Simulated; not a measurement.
PtS: the change of pressure and energy less free atoms with volume scale

Results calculated with an electronic-structure code, not measured. Periodic Kohn-Sham DFT of a crystal at fixed atoms, scaled to volume_scale times the given cell; pressure positive in compression, energy less spherical unpolarised free atoms, largest_vzz the field gradient of largest size among the nuclei.

The cell before it is scaled or strained (space group F-43m, No. 216):
```
PtS
1.0
      0.0000     2.7074     2.7074
      2.7074     0.0000     2.7074
      2.7074     2.7074     0.0000
Pt S
1 1
Direct
  0.00000 0.00000 0.00000
  0.25000 0.25000 0.25000
```

Settings of every row: method all-electron LAPW; functional PBE; relativity scalar; k mesh 12x12x12; filling fermi-dirac; smearing width 0.03 eV; basis error target 0.5 meV/atom; nucleus gaussian.

Atom start moment: 0 on all atoms.

Limits: no spin-orbit coupling on heavy atoms; the cell comes from a prototype or a list of computed structures and needn't be the stable phase.

```csv
row,volume scale,V (Å³/atom),pressure (GPa),energy less free atoms (eV/atom)
1,0.9405,18.664,8.375,-5.048
2,0.97,19.25,3.888,-5.0701
3,1,19.846,?,?
4,1.03,20.441,-3.093,-5.0715
5,1.06,21.036,-5.722,-5.055
```

Question: what pressure and energy less free atoms should row 3 give?

Worked fit of pressure. Take u = (V_r/V)^(2/3) − 1 with V_r = 19.846 Å³ an atom, which is twice the finite (Eulerian) strain; such expansions in the strain, on which the Birch-Murnaghan equation of state is built, carry the rest volume and the bulk modulus. The shown rows have u = 0.04179, 0.02054, -0.0195, -0.03808. Least squares give pressure = 0.0729 + 174.219 × u + 582.43 × u² GPa; a straight line predicts inner rows, each left out in turn, worse (root mean square 0.54 against 0.024 GPa). The rows lie off it by 0.004, -0.009, 0.010, -0.005 (root mean square 0.0074 GPa). The pressure vanishes at u = -0.0004, or V = 19.86 Å³ an atom, and there the bulk modulus at fixed shape and fractions is B = −V dP/dV = (2/3)(1 + u) dP/du = 116 GPa. The withheld row has u = 0, so the fit gives 0.0729 + 174.219 × (0) + 582.43 × (0)² = 0.073 GPa.

The calculation gave 0.078 GPa. The fit lies 0.005 GPa (6.4 % of the value, 0.035 % of the column's range) below it; its largest miss of a shown row is 0.010 GPa.

Worked fit of energy less free atoms. Take u = (V_r/V)^(2/3) − 1 with V_r = 19.846 Å³ an atom, which is twice the finite (Eulerian) strain; such expansions in the strain, on which the Birch-Murnaghan equation of state is built, carry the rest volume and the bulk modulus. The shown rows have u = 0.04179, 0.02054, -0.0195, -0.03808. Least squares give energy less free atoms = −5.07728 + 0.0259 × u + 16.104 × u² eV/atom; a straight line predicts inner rows, each left out in turn, worse (root mean square 0.015 against 0.00039 eV/atom). The rows lie off it by 0.0001, -0.0001, 0.0002, -0.0001. Its lowest point lies at u = -0.0008, or V = 19.87 Å³ an atom, and the curvature there gives the bulk modulus at fixed shape and fractions, B = (4/9)(1 + u)² E″(u)/V = 115 GPa. The withheld row has u = 0, so the fit gives −5.07728 + 0.0259 × (0) + 16.104 × (0)² = -5.0773 eV/atom.

The calculation gave -5.0773 eV/atom. The fit meets it to the printed digit.

Run times: 5 timed runs behind this (inputs of 2 atoms) took 30 to 35 s of wall time each (median 33 s), on one thread (processor not recorded). The program was a development build.
